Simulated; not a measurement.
# Relaxing Ca3B2

Method: DFT PBE, scalar-relativistic, plane waves, PAW. Cutoff 420 eV, Γ-centred k mesh, Gaussian smearing, no spin polarisation in the final step.

The start puts Ca3B2 on the sites of a reported Ni3S2 cell (R32, No. 155), with B in place of S, Ca in place of Ni, at a guessed volume.

```
CELL_PARAMETERS angstrom
3.17494 1.83305 2.62913
-3.17494 1.83305 2.62913
0.00000 -3.66611 2.62913
ATOMIC_POSITIONS crystal
Ca 0.50000 0.24490 0.75510
Ca 0.75510 0.50000 0.24490
Ca 0.24490 0.75510 0.50000
B 0.25210 0.25210 0.25210
B 0.74790 0.74790 0.74790
```

Steps on the 6×6×6 mesh (5 atoms). 12 of 12 steps are shown, and the free energy counts from the last. Trial steps that were taken back and renewals of the plane-wave basis can be among the rows.

| step | ΔF (meV/atom) | V (Å³/atom) | P (GPa) | largest force component (eV/Å) |
| --- | --- | --- | --- | --- |
| 1 | 639.9 | 18.36 | 16.50 | 1.577 |
| 2 | 401.8 | 20.57 | 8.65 | 0.647 |
| 3 | 277.8 | 22.09 | 5.24 | 0.755 |
| 4 | 167.8 | 22.53 | 4.65 | 0.581 |
| 5 | 91.2 | 23.52 | 2.60 | 0.328 |
| 6 | 44.3 | 24.24 | 0.96 | 0.158 |
| 7 | 30.4 | 24.54 | -0.26 | 0.032 |
| 8 | 29.7 | 24.26 | 0.09 | 0.005 |
| 9 | 7.5 | 24.26 | 1.02 | 0.007 |
| 10 | 2.0 | 24.91 | 0.00 | 0.133 |
| 11 | 0.2 | 24.83 | -0.03 | 0.018 |
| 12 | 0.0 | 24.83 | -0.03 | 0.019 |

A final relaxation ran on a 12×12×12 mesh. The relaxed crystal, R32 (No. 155):

Space group R32:H (No. 155). a = 6.346 Å, b = 6.346 Å, c = 10.676 Å, α = 90.00°, β = 90.00°, γ = 120.00°
```
atom site symmetry x y z
  Ca    9e        .2  0.3333  0.3522  0.1667
   B    6c        3.  0.3333  0.6667  0.9845
```

```json
{"Volume per atom": "24.83 Å³", "Density": "1.90 g/cm³", "Energy over the elements": "0.66 eV/atom", "Gap on the 12×12×12 mesh": "0 eV (a metal)"}
```

Formation energies are uncorrected and refer to the elements' standard structures at the same level.

The final run used a 12×12×12 mesh on its 5-atom cell and 0.10 eV smearing. The k mesh leaves about 4 meV/atom of noise in metals.

Symmetry constrained the relaxation, so the result can be a saddle point.

Cost: 3 runs of about 6.4 core-minutes in all, on Arm Neoverse V1 (shared hosts).